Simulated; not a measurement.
# KNaS: reading a single point

```
S Na K
1.0
     8.03435    0.00000    0.00000
     0.00000    4.79988    0.00000
     0.00000    0.00000    8.62026
S Na K
4 4 4
Direct
  0.22140 0.25000 0.39560
  0.27860 0.75000 0.89560
  0.72140 0.25000 0.10440
  0.77860 0.75000 0.60440
  0.35300 0.25000 0.07570
  0.14700 0.75000 0.57570
  0.85300 0.25000 0.42430
  0.64700 0.75000 0.92430
  0.48670 0.25000 0.68470
  0.01330 0.75000 0.18470
  0.98670 0.25000 0.81530
  0.51330 0.75000 0.31530
```

Single point with r2SCAN, no spin polarisation. Cutoff 500 eV, PAW datasets, 3×6×3 Γ-centred k mesh, fermi-dirac filling (width 0.1 eV).

Problem. Is the cell too large or too small?

Solution. The pressure is -2.4 GPa (compression positive), so with the atoms held at these fractions the cell would first shrink.

Problem. Metal or insulator? Give the gap.

Solution. The gap is 2.78 eV, direct at the points sampled.

Problem. What is the character of the valence top and the conduction bottom?

Solution. Within 0.7 eV of the edges, the states project mainly on S p (95 %) below the gap and on K s (41 %), Na s (26 %) and S s (20 %) above it.

Problem. What do density and ELF say about some of the short contacts?

Solution. S–Na at 2.92 Å: least valence density 0.09 e/Å³ and ELF 0.04 there, a closed-shell (ionic or weak) contact. S–K at 3.28 Å: least valence density 0.08 e/Å³ and ELF 0.04 there, a closed-shell (ionic or weak) contact. Na–K at 3.42 Å: least valence density 0.02 e/Å³ and ELF 0.01 there, so no covalent bond. These are pseudo-fields; inside the PAW spheres they differ from the all-electron ones.

Origin: a known structure type with other elements, at an estimated volume, so it need not be a known compound.

The run behind this (12 atoms in its input) took 3.1 min of wall time on one thread (processor not recorded). The program was a development build.
